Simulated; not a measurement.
input.yaml

```yaml
crystal:
  lattice:
    - [-1.8536273207, 1.8536273207, 1.8536273207]
    - [1.8536273207, -1.8536273207, 1.8536273207]
    - [1.8536273207, 1.8536273207, -1.8536273207]
  atoms:
    - { symbol: Sb, position: [0.0, 0.0, 0.0] }
hamiltonian:
  xc: revpbe
  pseudopotentials:
    kind: paw
    paw:
      Sb: "pseudopotentials/Sb.paw"
basis:
  ecutwfc: 420
  fft_grid_basis: typed
kpoints:
  mp_grid: { grid: [13, 13, 13], shift: [0, 0, 0] }
magnetization:
  spin_polarized: false
scf:
  occupations: { method: fermi_dirac, width: 0.1 }
  lower_state_search: "off"
output:
  stress: true
```

and its output:

```
Engine: dft, x86_64-unknown-linux-gnu
Pseudopotentials: kind: paw
Pseudopotential: Sb, paw, valence charge 15, recommended cutoff 420 eV (normal) 
Functional definition: revPBE
  parameter kappa = 1.245
  parameter beta = 0.06672455060314922
  exchange = pbe_x(kappa = kappa, mu = beta*pi^2/3)
  correlation = pbe_c(beta = beta)
Crystal: 1 atoms, lattice volume = 25.476 Å³
Basis set: ecut = 420 eV, 531 PW (Γ)
Bands: 12, of which v1, the nominal top of the filled ones, is band 8 counted from 1 (7 counted from 0)
Symmetry: 48 space group operations
Space group: Im-3m (ITA 229), of the structure as read, at distance tolerance 2.9e-5 Å
k-points: 84 of 2197
Non-local potential: Sb, projectors of the file, l = 0: 2, l = 1: 2, l = 2: 2, l = 3: 2
PAW form: soft (Blöchl's): semilocal exchange-correlation on the pseudo side does not see the compensation charge
PAW frozen core: Sb, regenerated for the run's functional, and the local potential with it (the file was generated under x = pbe(κ = 0.804, μ = 0.2195149727645171), c = pbe(β = 0.06672455060314922))
PAW one-centre angular grid: Sb, 590 points (default); XC on 64 Gauss nodes
Initial density: superposition of atomic densities (neutral atoms: chi_scale 0, normalization atom), corrected by the library's trained network
Initial wavefunctions: pseudopotential atomic-orbital guess
Functional: x = revpbe(κ = 1.245, μ = 0.2195149727645171), c = pbe(β = 0.06672455060314922)
SCF iter   1: F=—  HF=-6490.402425 eV  |F-HF|=—  |Δ(HF+E_count)|=         —  Δρ=2.36e-3  dr2=5.73e-4  ethr=1.77e-3  ⟨swp⟩=5.0  Hψ=5837  notcnv=0
SCF iter   2: F=—  HF=-6490.401850 eV  |F-HF|=—  |Δ(HF+E_count)|=   5.75e-4  Δρ=1.12e-3  dr2=1.88e-4  ethr=3.82e-6  ⟨swp⟩=2.0  Hψ=2214  notcnv=0
SCF iter   3: F=—  HF=-6490.401879 eV  |F-HF|=—  |Δ(HF+E_count)|=   2.98e-5  Δρ=4.94e-4  dr2=4.46e-5  ethr=1.25e-6  ⟨swp⟩=1.0  Hψ=996  notcnv=0
SCF iter   4: F=—  HF=-6490.401884 eV  |F-HF|=—  |Δ(HF+E_count)|=   4.65e-6  Δρ=7.86e-5  dr2=1.56e-6  ethr=2.98e-7  ⟨swp⟩=2.4  Hψ=1180  notcnv=0
iter 5 did not close the SCF: its close was put off for the readings that it lacked (scf_convergence_deferred on its scf_iter line)
SCF iter   5: F=-6490.401884 eV  HF=-6490.401884 eV  |F-HF|=4.16e-8  |Δ(HF+E_count)|=   2.26e-7  Δρ=1.34e-5  dr2=6.03e-8  ethr=1.04e-8  ⟨swp⟩=2.6  Hψ=1509  notcnv=0
SCF iter   6: F=-6490.401884 eV  HF=-6490.401884 eV  |F-HF|=3.53e-10  |Δ(HF+E_count)|=   1.64e-8  Δρ=2.05e-6  dr2=6.23e-10  ethr=4.02e-10  ⟨swp⟩=2.9  Hψ=3742  notcnv=0
SCF 1 converged in 6 iterations: F = -6490.401884 eV  dr2 = 6.23e-10
SCF converged after 6 iterations
Free energy (F): -6490.401884 eV
Harris-Foulkes:  -6490.401884 eV  (|F-HF|=3.53e-10)
Internal energy: -6490.380516 eV  (E = F + TS)
E sigma→0 (E₀):  -6490.391200 eV
Entropy (-TS):   -0.021368 eV (-21.368 meV/atom)
Fermi energy:    12.559468 eV
--- Per-component energies (eV) ---
  E_band       = -130.931581
  E_kinetic    = 207.134152
  E_local      = -1387.750334  (includes V_loc(G=0)·N_el)
  E_nonlocal   = 361.489977
  E_hartree    = 639.058965
  E_xc         = -138.959037
  E_vxc        = -96.668442  (∫ρ·V_xc dr)
  E_paw        = -4581.110449  (= ΣΔE_a)
  E_vpaw       = -493.254249  (= ΣTr[D̂ρ^β])
  E_aug_tail   = -0.000001  (compensation charges beyond the density's cutoff)
  E_ewald      = -1590.236877
  E_core_change = -0.006912  (= ΣΔE_core)
  E_smearing   = -0.021368  (= −TS)
  E_closure    = 0.000000  (closes the sum)
  Σ components = -6490.401884   (vs F -6490.401884, Δ=0.00e0)
--- Stress (GPa, compression-positive) ---
        5.490224      -0.000000      -0.000000
       -0.000000       5.490224      -0.000000
        0.000000       0.000000       5.490224
  P = ⅓ Tr σ = 5.4902 GPa (54.902 kbar)
```

Cost: the revPBE equation of state behind this needed 0.54 s of wall time on 2 threads (processor not recorded). The program was a development build.
